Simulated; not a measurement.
CuO:

```
Cu O
1.0
     0.00000    2.32725    2.32725
     2.32725    0.00000    2.32725
     2.32725    2.32725    0.00000
Cu O
1 1
Direct
  0.00000 0.00000 0.00000
  0.25000 0.25000 0.25000
```

Measurements of this composition are mostly on another form, of space group No. 15.

| Item | Value |
| --- | --- |
| Program | unnamed code |
| Task | single point |
| Functional | PBE |
| Potentials or basis | all-electron LAPW, scalar-relativistic |
| Cutoff | 410 eV (chosen from the basis error) |
| Basis error allowed | 0.001 eV/atom |
| k mesh | 10 × 10 × 10 |
| Occupations | fermi-dirac, width 0.05 eV |
| Spin | no spin polarisation |

On this cell: pressure -9.5 GPa; largest force zero by symmetry; band gap on the k mesh none (metal or under the smearing width).

The same run follows on a disturbed copy (atoms moved at random, drawn with an rms of 0.05 Å):

```
CELL_PARAMETERS angstrom
0.00000 2.32725 2.32725
2.32725 0.00000 2.32725
2.32725 2.32725 0.00000
ATOMIC_POSITIONS crystal
Cu 0.00319 0.99960 0.00189
O 0.24052 0.23968 0.27071
```

What changes?

The energy (extrapolated to zero smearing) moves by +1.8 meV/atom; pressure -9.4 GPa; largest force 0.152 eV/Å; band gap on the k mesh none (metal or under the smearing width).

Forces on the atoms (eV/Å):
```
Cu   0.065  0.058 -0.125
O   -0.065 -0.058  0.125
```

Stress tensor (GPa, compression positive):
```
-9.36  0.51 -0.33
 0.51 -9.36 -0.33
-0.33 -0.33 -9.37
```

Caveats: an odd number of electrons without spin polarisation forces a metal; a magnetic or distorted state may lie lower; the run has no spin polarisation; semilocal functionals often make such compounds metallic where correlation or magnetic order opens a gap, which also shifts bond lengths.

Cost: of two timed runs behind this (PBE single point; inputs of 2 atoms), the shorter took 20 s of wall time and the longer 3.8 min, on one thread of AMD EPYC 7R43 (Zen 3). Launch command: `dft run input.yaml --threads 1 --pin off --max-ram 3072MiB --backend cpu --events-out ev --progress --plain --runs-dir out`. The hosts were shared, and the program was a development build.
